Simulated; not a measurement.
**Notes on YNbO$_{4}$**

```
CELL_PARAMETERS angstrom
-0.41037 0.00000 5.14274
5.39100 0.00000 0.00000
2.49031 5.57029 2.57137
ATOMIC_POSITIONS crystal
Y 0.87901 0.12901 0.24198
Y 0.12099 0.87099 0.75802
Nb 0.35628 0.60628 0.28744
Nb 0.64372 0.39372 0.71256
O 0.49157 0.28591 0.43614
O 0.07229 0.77795 0.43614
O 0.50843 0.71409 0.56386
O 0.92771 0.22205 0.56386
O 0.78732 0.44772 0.92030
O 0.29238 0.13198 0.92030
O 0.21268 0.55228 0.07970
O 0.70762 0.86802 0.07970
```

Single point with r2SCAN, no spin polarisation. Cutoff 500 eV, PAW datasets, 5×5×5 Γ-centred k mesh, fermi-dirac filling (width 0.1 eV).

Task: Metal or insulator? Give the gap.

Result: The gap is 3.94 eV, indirect (the least direct gap found is 4.08 eV).

Task: Is the cell too large or too small?

Result: The pressure is -9.0 GPa (compression positive), so with the atoms held at these fractions the cell would first shrink. The principal stresses -9.8, -8.8, -8.3 GPa differ, so its shape would change too.

Task: What is the character of the valence top and the conduction bottom?

Result: Within 0.7 eV of the edges, the states project mainly on O p (95 %) below the gap and on Nb d (69 %) and O p (20 %) above it.

Task: Give the Bader charges.

Result: Bader charges in e: Y +2.32, Nb +2.79, O -1.31 to -1.25. In the mean Nb gives up most and O takes most.

Origin: a known structure type with other elements, at an estimated volume, so it need not be a known compound.

The run behind this (12 atoms in its input) took 2.5 min (wall time) on one thread (processor not recorded). The program was a development build.
